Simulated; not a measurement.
Theory: DFT PBE, scalar-relativistic, plane waves, PAW. Settings: cutoff 420 eV, Γ-centred meshes spaced at most about 0.3 Å⁻¹, and about 0.25 Å⁻¹ or finer for metals (2π included), Gaussian smearing. No spin polarisation.

Each guess is relaxed in cell and atoms at zero pressure, on a coarse mesh first where it starts far from rest and then on a converged one. The steps can't lower the symmetry of the start, but it can rise. Energies are static (0 K, no zero-point motion).

Two unrelaxed guesses for Al4Cl:

A.

```yaml
crystal:
  lattice:
    - [4.39938, 0.00000, 0.00000]
    - [0.00000, 4.39938, 0.00000]
    - [0.00000, 0.00000, 4.39938]
  atoms:
    - { symbol: Al, position: [0.50000, 0.50000, 0.50000] }
    - { symbol: Al, position: [0.00000, 0.50000, 0.50000] }
    - { symbol: Al, position: [0.50000, 0.00000, 0.50000] }
    - { symbol: Al, position: [0.50000, 0.50000, 0.00000] }
    - { symbol: Cl, position: [0.00000, 0.00000, 0.00000] }
```

B.

```yaml
crystal:
  lattice:
    - [-2.17568, 2.17568, 5.33294]
    - [2.17568, -2.17568, 5.33294]
    - [2.17568, 2.17568, -5.33294]
  atoms:
    - { symbol: Al, position: [0.25000, 0.75000, 0.50000] }
    - { symbol: Al, position: [0.75000, 0.25000, 0.50000] }
    - { symbol: Al, position: [0.38489, 0.38489, 0.00000] }
    - { symbol: Al, position: [0.61511, 0.61511, 0.00000] }
    - { symbol: Cl, position: [0.00000, 0.00000, 0.00000] }
```

Problem. Do they relax into the same structure? If not, which is lower?

Solution. No. B ends lower, by 0.36 eV/atom. A: Pm-3m at 17.0 Å³/atom → Pm-3m at 26.2 Å³/atom; B: I4/mmm at 20.2 Å³/atom → I4/mmm at 20.4 Å³/atom. Counting Al atoms around Cl (those within 1.25 times the shortest such distance or 1.15 times the sum of covalent radii, 1.27 where that leaves under three; a plus sign parts nearer from farther groups; the shortest distance is added where it exceeds 1.18 times the sum of covalent radii), the end of A has Cl 12+8 from 3.6 Å and the end of B has Cl 8+8 from 3.1 Å. End of A. Conventional cell: a = 5.081 Å. Around Al on a site of symmetry m-3m lie 6 Al at 2.54 Å; Al on a site of symmetry 4/mmm is surrounded by 2 Al at 2.54 Å, 4 Cl at 3.59 Å and 8 Al at 3.59 Å; around Cl lie 12 Al at 3.59 Å (long against covalent radii, as for large ions). End of B. Conventional cell: a = 3.936 Å, c = 13.171 Å. Al on a site of symmetry -4m2 is surrounded by 8 Al at 2.78–2.79 Å; Al on a site of symmetry 4mm is surrounded by 1 Al at 2.62 Å, 4 Al at 2.79 Å and 4 Cl at 3.08 Å; around Cl lie 8 Al at 3.08 Å and 8 Al at 3.84 Å.

Ends held by symmetry can be saddle points. Even the lowest of the cells shown lies +0.07 eV/atom against the elements. Some types were kept out of the candidates beforehand, so the set may lack a known form.
